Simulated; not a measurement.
Runs of the program on TiI2. It takes space group Fm-3m (No. 225, cubic). The conventional cell has a = 7.334 Å, b = 7.334 Å, c = 7.334 Å, α = 90.00°, β = 90.00°, γ = 90.00°. Around Ti (site symmetry m-3m) lie 8 I at 3.18 Å. I (site symmetry -43m) is surrounded by 4 Ti at 3.18 Å. The cell comes from a database or a generator and needn't be the stable form of this composition.

```csv
task,level,cell,k mesh,points for each segment of the path,gap on the mesh (eV),pressure (GPa),relaxed volume (Å³/atom)
relaxation of cell and atoms,PBE+D4,relaxed,6 × 6 × 6,-,none,0.0,28.81
band structure,PBE,as given,5 × 5 × 5,14,none,(a),-
relaxation of cell and atoms,PBE,relaxed,6 × 6 × 6,-,none,0.0,30.11
relaxation of cell and atoms,PBE+D3(BJ),relaxed,6 × 6 × 6,-,none,0.0,28.48
```

Alike in all rows: potentials or basis built-in PAW; no spin polarisation; cutoff (eV) 420; smearing fermi-dirac 0.05 eV.

**Question.** Estimate the missing entries.

**Answer.** (a) -2.8.

Caveats: semilocal functionals often make such compounds metallic where correlation or magnetic order opens a gap, which also shifts bond lengths; the plane-wave basis is chosen anew once the cell has moved, so the energies of steps on either side of that aren't comparable (some runs); pairwise dispersion overbinds metals, which lowers pressure and volume (some runs).

A k mesh can miss the band edges, and the runs leave out spin-orbit coupling on I.

A gap of «none» marks a metal or a gap under the smearing width.

Not every run made on this cell is shown here.

Wall-clock times with 3 atoms in the input: PBE band structure, 5 s; PBE cell relaxation, 7.1 s; PBE+D4 cell relaxation, 7.6 s; PBE+D3(BJ) cell relaxation, 7.6 s. They ran on 2 threads of Arm Neoverse V2. Launch command: `dft run input.yaml --threads 2 --pin off --max-ram 5632MiB --backend cpu --events-out ev --progress --plain --runs-dir out`. The times give a sense of scale, and aren't a controlled comparison. The hosts were shared with other jobs. The program was a development build.
